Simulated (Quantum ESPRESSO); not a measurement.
# KCl (Sylvite): phonons by linear response

Wanted: phonon bands, density of states and zone-centre response of KCl (Sylvite).

Calculated with Quantum ESPRESSO 7.5; DFT LDA, scalar-relativistic, plane waves, PseudoDojo norm-conserving pseudopotentials.

## 1. The structure

Symmetry: Fm-3m, No. 225, cubic system. The conventional cell has a = 6.293 Å, b = 6.293 Å, c = 6.293 Å, α = 90.00°, β = 90.00°, γ = 90.00°. Nearest to K lie 6 Cl at 3.15 Å. Cl has 6 K at 3.15 Å nearest. Farther neighbours and most contacts between anions are not listed.

As a file:

```
K Cl
1.0
    -3.14647    0.00000    3.14647
     0.00000    3.14647    3.14647
    -3.14647    3.14647    0.00000
K Cl
1 1
Direct
  0.00000 0.00000 0.00000
  0.50000 0.50000 0.50000
```

## 2. A first look

Before anything dear is run, a loose run with smearing shows whether this is a metal and how far the cell is from rest.

probe.in reads:

```
&control
   calculation = 'scf'
   prefix = 'x'
   outdir = './tmp'
   pseudo_dir = './pseudo'
   tprnfor = .true.
   tstress = .true.
   verbosity = 'high'
/
&system
   ibrav = 2
   celldm(1) = 11.89193312
   nat = 2
   ntyp = 2
   ecutwfc = 79.0
   occupations = 'smearing'
   smearing = 'gaussian'
   degauss = 0.01
/
&electrons
   conv_thr = 1.0d-07
   mixing_beta = 0.7
   electron_maxstep = 100
/
ATOMIC_SPECIES
 K      39.0983  K.upf
 Cl     35.4500  Cl.upf
ATOMIC_POSITIONS crystal
 K      0.000000000   0.000000000   0.000000000
 Cl     0.500000000   0.500000000   0.500000000
K_POINTS automatic
 6 6 6 0 0 0
```

The run is started by

```sh
> OMP_NUM_THREADS=1 mpirun -n 4 pw.x -nk 4 -in probe.in > probe.out
```

Output:

```text
[banners, grids, parts of the stress and lines that vanish by symmetry left out]
Program PWSCF v.7.5
     bravais-lattice index     =            2
     lattice parameter (alat)  =      11.8919  a.u.
[...]
kinetic-energy cutoff     =      79.0000  Ry
     charge density cutoff     =     316.0000  Ry
     scf convergence threshold =      1.0E-07
[...]
Exchange-correlation= SLA  PW   NOGX NOGC
                           (   1   4   0   0   0   0   0)
[...]
48 Sym. Ops., with inversion, found
[...]
(     0          1          0      )
                  (     0          0          1      )
[...]
(  0.0000000  1.0000000  0.0000000 )
                  (  0.0000000  0.0000000  1.0000000 )
[...]
(     1          0         -1      )
                  (     0          0         -1      )
[...]
(     0          1         -1      )
                  (     0          1          0      )
[...]
( -1.0000000  0.0000000  0.0000000 )
                  (  0.0000000  1.0000000  0.0000000 )
[...]
number of k points=    16  Gaussian smearing, width (Ry)=  0.0100
[...]
c_bands:  1 eigenvalues not converged
[...]
End of self-consistent calculation
[...]
the Fermi energy is     2.8717 ev
!    total energy              =     -92.93010759 Ry
[...]
convergence has been achieved in   6 iterations
[...]
atom    1 type  1   force =     0.00000000    0.00000000   -0.00000000
     atom    2 type  2   force =     0.00000000    0.00000000    0.00000000
[...]
Total force =     0.000000     Total SCF correction =     0.000000
[...]
total   stress  (Ry/bohr**3)                   (kbar)     P=      -19.71
[...]
XML data file, charge density, pseudopotentials, collected wavefunctions

   JOB DONE.
```

Run time: 4.8 s. Hardware: 4 MPI ranks of Arm Neoverse V1, shared host.

Numbers from this step:

```
volume per atom   : 31.15 Å³
pressure          : -1.971 GPa
gap on the k-mesh : 4.744 eV
```

A gap of 4.7 eV opens on this mesh, so the crystal is taken as an insulator; the start stands at -2.0 GPa.

## 3. Relaxation

The relaxation runs at a cutoff a fifth above that of the response, since stress converges more slowly with the basis than frequencies do. Forces and stress are brought to rest with tight thresholds.

relax.in reads:

```
&control
   calculation = 'vc-relax'
   prefix = 'x'
   outdir = './tmp'
   pseudo_dir = './pseudo'
   tprnfor = .true.
   tstress = .true.
   forc_conv_thr = 2.0d-05
   etot_conv_thr = 1.0d-07
   nstep = 40
/
&system
   ibrav = 2
   celldm(1) = 11.89193312
   nat = 2
   ntyp = 2
   ecutwfc = 95
   occupations = 'fixed'
   nbnd = 10
/
&electrons
   conv_thr = 1.0d-11
   mixing_beta = 0.7
   electron_maxstep = 100
/
&ions
/
&cell
   press_conv_thr = 0.2
/
ATOMIC_SPECIES
 K      39.0983  K.upf
 Cl     35.4500  Cl.upf
ATOMIC_POSITIONS crystal
 K      0.000000000   0.000000000   0.000000000
 Cl     0.500000000   0.500000000   0.500000000
K_POINTS automatic
 6 6 6 0 0 0
```

The run is started by

```sh
> OMP_NUM_THREADS=1 mpirun -n 4 pw.x -nk 4 -in relax.in > relax.out
```

Output:

```text
[banners, grids, parts of the stress and lines that vanish by symmetry left out]
[banner, memory and clock lines left out]
Program PWSCF v.7.5

[...]
kinetic-energy cutoff     =      95.0000  Ry
     charge density cutoff     =     380.0000  Ry
     scf convergence threshold =      1.0E-11
[...]
energy convergence thresh.=      1.0E-07
     force convergence thresh. =      2.0E-05
     press convergence thresh. =      2.0E-01
     Exchange-correlation= SLA  PW   NOGX NOGC
                           (   1   4   0   0   0   0   0)
[...]
48 Sym. Ops., with inversion, found
[...]
number of k points=    16
[...]
End of self-consistent calculation
[...]
highest occupied, lowest unoccupied level (ev):     0.6387    5.3833
!    total energy              =     -92.93011915 Ry
[...]
convergence has been achieved in   9 iterations
[...]
atom    1 type  1   force =     0.00000000    0.00000000    0.00000000
     atom    2 type  2   force =    -0.00000000   -0.00000000   -0.00000000
     Total force =     0.000000     Total SCF correction =     0.000000
[...]
total   stress  (Ry/bohr**3)                   (kbar)     P=      -19.71
[...]
number of bfgs steps    =   0
[...]
CELL_PARAMETERS (alat= 11.89193312)
[...]
ATOMIC_POSITIONS (crystal)
K                0.0000000000        0.0000000000        0.0000000000
Cl               0.5000000000        0.5000000000        0.5000000000
[...]
New effective cutoffs (rho, wfc):  382.22   95.62
[...]
End of self-consistent calculation
[...]
highest occupied, lowest unoccupied level (ev):     0.7069    5.4847
!    total energy              =     -92.93066323 Ry
[...]
convergence has been achieved in   7 iterations
[...]
atom    1 type  1   force =     0.00000000   -0.00000000    0.00000000
     atom    2 type  2   force =     0.00000000   -0.00000000    0.00000000
     Total force =     0.000000     Total SCF correction =     0.000000
[...]
total   stress  (Ry/bohr**3)                   (kbar)     P=      -18.29
[...]
number of bfgs steps    =   1
[...]
WARNING: bfgs curvature condition failed, Theta= 0.868
[...]
CELL_PARAMETERS (alat= 11.89193312)
[...]
ATOMIC_POSITIONS (crystal)
K                0.0000000000        0.0000000000       -0.0000000000
Cl               0.5000000000        0.5000000000        0.5000000000
[...]
New effective cutoffs (rho, wfc):  386.10   96.59
[...]
End of self-consistent calculation
[...]
highest occupied, lowest unoccupied level (ev):     0.8116    5.6401
!    total energy              =     -92.93139368 Ry
[...]
convergence has been achieved in   8 iterations
[...]
atom    1 type  1   force =    -0.00000000   -0.00000000   -0.00000000
     atom    2 type  2   force =    -0.00000000    0.00000000   -0.00000000
     Total force =     0.000000     Total SCF correction =     0.000000
[...]
total   stress  (Ry/bohr**3)                   (kbar)     P=      -15.98
[...]
number of bfgs steps    =   2
[...]
CELL_PARAMETERS (alat= 11.89193312)
[...]
ATOMIC_POSITIONS (crystal)
[...]
New effective cutoffs (rho, wfc):  392.04   98.07
[...]
End of self-consistent calculation
[...]
atom    1 type  1   force =    -0.00000000   -0.00000000   -0.00000000
     atom    2 type  2   force =     0.00000000    0.00000000    0.00000000
     Total force =     0.000000     Total SCF correction =     0.000000
[...]
total   stress  (Ry/bohr**3)                   (kbar)     P=       -5.26
[...]
number of bfgs steps    =   4
[...]
CELL_PARAMETERS (alat= 11.89193312)
[...]
ATOMIC_POSITIONS (crystal)
[...]
New effective cutoffs (rho, wfc):  408.16  102.11
[...]
highest occupied, lowest unoccupied level (ev):     1.4271    6.5537
!    total energy              =     -92.93325810 Ry
[...]
convergence has been achieved in   8 iterations
[...]
atom    1 type  1   force =     0.00000000    0.00000000   -0.00000000
     atom    2 type  2   force =    -0.00000000    0.00000000   -0.00000000
     Total force =     0.000000     Total SCF correction =     0.000000
[...]
total   stress  (Ry/bohr**3)                   (kbar)     P=        0.70
[...]
number of bfgs steps    =   5
[...]
CELL_PARAMETERS (alat= 11.89193312)
[...]
ATOMIC_POSITIONS (crystal)
[...]
New effective cutoffs (rho, wfc):  407.34  101.90
[...]
highest occupied, lowest unoccupied level (ev):     1.4036    6.5189
!    total energy              =     -92.93326068 Ry
[...]
convergence has been achieved in   7 iterations
[...]
atom    1 type  1   force =     0.00000000    0.00000000    0.00000000
     atom    2 type  2   force =    -0.00000000    0.00000000   -0.00000000
     Total force =     0.000000     Total SCF correction =     0.000000
[...]
total   stress  (Ry/bohr**3)                   (kbar)     P=       -0.03
[...]
number of bfgs steps    =   6
[...]
CELL_PARAMETERS (alat= 11.89193312)
[...]
ATOMIC_POSITIONS (crystal)
[...]
New effective cutoffs (rho, wfc):  407.38  101.91
[...]
End of self-consistent calculation
[...]
highest occupied, lowest unoccupied level (ev):     1.4046    6.5204
!    total energy              =     -92.93326069 Ry
[...]
convergence has been achieved in   4 iterations
[...]
atom    1 type  1   force =     0.00000000    0.00000000    0.00000000
     atom    2 type  2   force =     0.00000000    0.00000000   -0.00000000
     Total force =     0.000000     Total SCF correction =     0.000000
[...]
total   stress  (Ry/bohr**3)                   (kbar)     P=       -0.00
[...]
bfgs converged in   8 scf cycles and   7 bfgs steps
[...]
End of BFGS Geometry Optimization
     Final enthalpy           =     -92.9332606888 Ry
     File ./tmp/x.bfgs deleted, as requested
[...]
CELL_PARAMETERS (alat= 11.89193312)
[...]
ATOMIC_POSITIONS (crystal)
K                0.0000000000       -0.0000000000        0.0000000000
Cl               0.5000000000        0.5000000000        0.5000000000
[...]
Final scf calculation at the relaxed structure.
[...]
kinetic-energy cutoff     =      95.0000  Ry
     charge density cutoff     =     380.0000  Ry
     scf convergence threshold =      1.0E-13
[...]
press convergence thresh. =      2.0E-01
     Exchange-correlation= SLA  PW   NOGX NOGC
                           (   1   4   0   0   0   0   0)
[...]
48 Sym. Ops., with inversion, found
[...]
number of k points=    16
[...]
c_bands:  1 eigenvalues not converged
[...]
End of self-consistent calculation
[...]
highest occupied, lowest unoccupied level (ev):     1.4046    6.5204
!    total energy              =     -92.93325961 Ry
[...]
convergence has been achieved in  11 iterations
[...]
atom    1 type  1   force =     0.00000000   -0.00000000    0.00000000
     atom    2 type  2   force =     0.00000000    0.00000000    0.00000000
     Total force =     0.000000     Total SCF correction =     0.000000
[...]
total   stress  (Ry/bohr**3)                   (kbar)     P=       -0.01
[...]
XML data file, charge density, pseudopotentials, collected wavefunctions
```

Run time: 52 s. Hardware: 4 MPI ranks.

Step by step:

```
step  energy less that of the first step (eV)  largest force (eV/Å)  pressure (GPa)  volume (Å³)
   1                                   0.0000                0.0000           -1.97        62.30
   2                                  -0.0074                0.0000           -1.83        61.68
   3                                  -0.0173                0.0000           -1.60        60.75
   4                                  -0.0294                0.0000           -1.21        59.38
   5                                  -0.0406                0.0000           -0.53        57.35
   6                                  -0.0427                0.0000            0.07        55.89
   7                                  -0.0427                0.0000            0.00        56.06
   8                                  -0.0427                0.0000            0.00        56.05
   9                                  -0.0427                0.0000            0.00        56.05
```

```
conventional cell, symmetrised  before  after   change
                         a (Å)   6.293  6.075   -3.5 %
                         b (Å)   6.293  6.075   -3.5 %
                         c (Å)   6.293  6.075   -3.5 %
              volume (Å³/atom)   31.15  28.03  -10.0 %
```

The relaxed structure:

```xyz
2
Lattice="-3.0375 0.0000 3.0375 0.0000 3.0375 3.0375 -3.0375 3.0375 0.0000" Properties=species:S:1:pos:R:3 pbc="T T T"
K     0.0000    0.0000    0.0000
Cl   -3.0375    3.0375    3.0375
```

The last row of the table of steps is pw.x's closing run on a basis chosen anew for the final cell, so its energy can jump.

Read from the output:

- volume per atom: 28.03 Å³
- pressure: -0.001 GPa
- gap on the k-mesh: 5.116 eV

The volume changes by -10.0 % from the cell with which this run began.

## 4. Ground state

The response is built on this ground state, so it is converged far tighter than an energy would need. With a gap, occupations are fixed, which also allows the response to an electric field.

scf.in reads:

```
&control
   calculation = 'scf'
   prefix = 'x'
   outdir = './tmp'
   pseudo_dir = './pseudo'
   tprnfor = .true.
   tstress = .true.
/
&system
   ibrav = 2
   celldm(1) = 11.48020528
   nat = 2
   ntyp = 2
   ecutwfc = 79.0
   occupations = 'fixed'
   nbnd = 10
/
&electrons
   conv_thr = 1.0d-12
   mixing_beta = 0.7
   electron_maxstep = 100
/
ATOMIC_SPECIES
 K      39.0983  K.upf
 Cl     35.4500  Cl.upf
ATOMIC_POSITIONS crystal
 K      0.000000000   0.000000000   0.000000000
 Cl     0.500000000   0.500000000   0.500000000
K_POINTS automatic
 8 8 8 0 0 0
```

The run is started by

```sh
> OMP_NUM_THREADS=1 mpirun -n 4 pw.x -nk 4 -in scf.in > scf.out
```

Output:

```text
[banners, grids, parts of the stress and lines that vanish by symmetry left out]
[banner, memory and clock lines left out]
Program PWSCF v.7.5

[...]
kinetic-energy cutoff     =      79.0000  Ry
     charge density cutoff     =     316.0000  Ry
     scf convergence threshold =      1.0E-12
[...]
Exchange-correlation= SLA  PW   NOGX NOGC
                           (   1   4   0   0   0   0   0)
[...]
48 Sym. Ops., with inversion, found
[...]
number of k points=    29
[...]
End of self-consistent calculation
[...]
highest occupied, lowest unoccupied level (ev):     1.4046    6.5204
!    total energy              =     -92.93324832 Ry
[...]
convergence has been achieved in  10 iterations
[...]
atom    1 type  1   force =     0.00000000    0.00000000    0.00000000
     atom    2 type  2   force =     0.00000000    0.00000000   -0.00000000
     Total force =     0.000000     Total SCF correction =     0.000000
[...]
total   stress  (Ry/bohr**3)                   (kbar)     P=       -0.01
[...]
XML data file, charge density, pseudopotentials, collected wavefunctions
```

Wall time 8.8 s (4 MPI ranks); 35 s of CPU time.

The cell stands at -0.001 GPa, close enough for phonons.

(Continued in part 2 of 5.)

[Host names and launcher messages were left out of these logs when they were recorded.]

[Logs are printed without paths, hosts, clocks, repeated set-up lines and the standing remarks that a program may print on its own settings, such as how far it seeks lower states.]

[Hosts, paths, dates, database ids (printed as entryN), source tags and the programs' standing remarks are cut or masked in the printed files.]
